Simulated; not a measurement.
B started on a Ti site and B started on a Ti site, 4.59 Å apart on the ideal sites in rutile TiO2, 72 atoms, charge 0

These are results of DFT, PBEsol, PAW, plane waves, not measurements.

Command:

```sh
dft run in.yaml --threads 8 --pin off --max-ram 118750MiB --runs-dir r --events-out ev --progress --plain --backend cuda --devices 0,
```

The input less its lattice and atoms (starting moments on atoms near the defect: 2 μB in all):

```yaml
crystal:
  symmetry: { detect: false }
kpoints:
  mp_grid: { grid: [1, 1, 1], shift: [0.25, 0.25, 0.25] }
hamiltonian:
  xc: pbesol
magnetization:
  spin_polarized: true
scf:
  occupations: { method: fermi_dirac, width: 0.01 }
relax:
  f_tol: 0.03
  max_steps: 80
  escape_saddle: false
  adjacent_minimum: "off"
output:
  forces: true
  eigenvalues: true
  populations: true
```

Start:

```
Ti B O
1.0
     9.18283    0.00000    0.00000
     0.00000    9.18283    0.00000
     0.00000    0.00000    8.81661
Ti B O
22 2 48
Cartesian
  0.0387 0.0039 0.0289
  0.0021 0.0389 2.9672
  9.1799 0.0042 5.9011
  9.1764 4.5887 8.7845
  0.0069 4.5892 5.8689
  4.5769 0.0190 0.0022
  4.5715 9.1665 2.9333
  4.5677 9.1664 5.8679
  4.5985 4.6099 8.8015
  4.6211 4.5627 5.8780
  2.3051 2.3214 1.4805
  2.2925 2.3105 4.4270
  2.3016 2.2732 7.4084
  2.2633 6.8904 1.4885
  2.2633 6.8606 4.3951
  2.2886 6.8896 7.3456
  6.8856 2.2934 1.4840
  6.8703 2.2876 4.4269
  6.8829 2.3046 7.3400
  6.9181 6.8794 1.4821
  6.9034 6.9101 4.4209
  6.8552 6.8965 7.3379
  9.1516 4.5970 2.9307
  4.6206 4.6118 2.9477
  1.3966 1.3823 8.8165
  1.3910 1.4062 2.9181
  1.4052 1.3869 5.8713
  1.4183 5.9789 8.8131
  1.3848 6.0197 2.9729
  1.4151 5.9964 5.8802
  6.0050 1.3938 0.0168
  5.9983 1.3804 2.9594
  6.0208 1.3823 5.8950
  5.9682 5.9903 0.0062
  5.9960 5.9979 2.9333
  5.9689 5.9661 5.8755
  3.2273 3.2014 0.0272
  3.2195 3.1810 2.9564
  3.1601 3.2301 5.8820
  3.1835 7.7804 8.8097
  3.1943 7.7817 2.8966
  3.2072 7.8036 5.8855
  7.7693 3.2194 0.0099
  7.8223 3.1870 2.9550
  7.7810 3.1884 5.8492
  7.7549 7.7717 0.0278
  7.7862 7.7708 2.9375
  7.7605 7.7729 5.8750
  0.9152 3.7097 1.5038
  0.8795 3.6959 4.4187
  0.9223 3.7233 7.3797
  0.8901 8.2802 1.4531
  0.8548 8.2735 4.4078
  0.9194 8.3210 7.3442
  5.5119 3.7021 1.4717
  5.4778 3.6653 4.3965
  5.5051 3.6878 7.3533
  5.4733 8.3004 1.4854
  5.4971 8.2980 4.3951
  5.4347 8.2897 7.3586
  3.7111 0.8707 1.4977
  3.6800 0.8466 4.3959
  3.6664 0.9059 7.3486
  3.6850 5.5087 1.4720
  3.7014 5.4891 4.4131
  3.6990 5.5042 7.3511
  8.2617 0.9163 1.4831
  8.2707 0.8922 4.4163
  8.3077 0.9170 7.3340
  8.2690 5.5413 1.4664
  8.2469 5.4599 4.3988
  8.2640 5.4958 7.3275
```

Steps:

| step | energy less the first (eV) | largest force component (eV/Å) |
| --- | --- | --- |
| start | 0.000 | 1.651 |
| 1 | -2.617 | 0.941 |
| 2 | -3.568 | 1.336 |
| 3 | -4.558 | 1.067 |
| 4 | -5.335 | 1.436 |
| 5 | -6.424 | 1.873 |
| 6 | -7.433 | 1.494 |
| 7 | -8.579 | 1.544 |
| 8 | -9.262 | 0.753 |
| 9 | -9.590 | 0.258 |
| 10 | -9.637 | 0.256 |
| 11 | -9.687 | 0.117 |
| 12 | -9.690 | 0.035 |
| 13 | -9.691 | 0.040 |
| 14 | -9.691 | 0.010 |

End:

```
Ti B O
1.0
     9.18283    0.00000    0.00000
     0.00000    9.18283    0.00000
     0.00000    0.00000    8.81661
Ti B O
22 2 48
Direct
  0.01045 0.00371 0.99778
  0.99766 0.00952 0.33371
  0.01026 0.00323 0.67017
  0.00334 0.49072 0.01240
  0.00308 0.49042 0.65500
  0.49969 0.99157 0.99794
  0.48899 0.00374 0.33381
  0.49923 0.99160 0.67034
  0.50519 0.49752 0.01212
  0.50488 0.49729 0.65451
  0.25442 0.25733 0.17335
  0.25503 0.25764 0.49396
  0.25308 0.25325 0.83359
  0.23778 0.74702 0.17218
  0.23802 0.74680 0.49665
  0.26056 0.73914 0.83438
  0.74224 0.24661 0.16443
  0.74246 0.24707 0.50417
  0.74882 0.25199 0.83438
  0.75135 0.75978 0.16259
  0.75101 0.75998 0.50396
  0.76032 0.73425 0.83326
  0.87378 0.50977 0.33348
  0.48695 0.62181 0.33416
  0.15795 0.14551 0.99614
  0.15266 0.14900 0.33392
  0.15760 0.14589 0.67187
  0.15220 0.64882 0.00395
  0.15713 0.65772 0.33421
  0.15186 0.64879 0.66418
  0.65698 0.14603 0.99793
  0.65668 0.15183 0.33406
  0.65664 0.14644 0.67010
  0.65254 0.65219 0.00095
  0.63265 0.65719 0.33414
  0.65286 0.65198 0.66685
  0.35246 0.35076 0.99830
  0.34526 0.34066 0.33345
  0.35248 0.35033 0.66908
  0.35032 0.84530 0.99837
  0.34848 0.85531 0.33340
  0.35053 0.84515 0.66906
  0.85298 0.34380 0.99838
  0.84344 0.36217 0.33366
  0.85293 0.34400 0.66886
  0.85211 0.84164 0.00309
  0.84669 0.84687 0.33379
  0.85245 0.84139 0.66393
  0.10673 0.39203 0.14702
  0.10578 0.39083 0.52108
  0.09842 0.39986 0.83407
  0.09851 0.90112 0.16825
  0.09911 0.90145 0.49899
  0.09814 0.89748 0.83363
  0.60806 0.39313 0.14490
  0.60661 0.39226 0.52196
  0.60231 0.40391 0.83375
  0.59998 0.90221 0.16869
  0.60004 0.90226 0.49915
  0.60106 0.90031 0.83379
  0.40661 0.09801 0.16321
  0.40642 0.09797 0.50446
  0.40597 0.09783 0.83384
  0.41604 0.60844 0.19353
  0.41581 0.60866 0.47458
  0.40264 0.59685 0.83381
  0.90536 0.09789 0.16581
  0.90553 0.09802 0.50178
  0.90456 0.09455 0.83369
  0.88452 0.58220 0.19415
  0.88468 0.58217 0.47292
  0.90306 0.59531 0.83406
```

The run converged.

Time: 30 s of wall time on one NVIDIA GB300 with 8 processor threads, on a host shared with other runs; peak host memory 2 GiB.

**Question.** How much energy did the relaxation gain, and which atom moved most?

**Answer.** 9.69 eV in 14 steps, from a start with small random displacements; atom 23 (B) moved 1.13 Å, the median atom 0.08 Å (drift of the whole cell removed).

The moment started at 2 μB and ended at 0.0 μB; no other spin state is shown. The program warned that the state may not be the lowest. The one k point has no symmetry partners, which can distort the end along one axis.
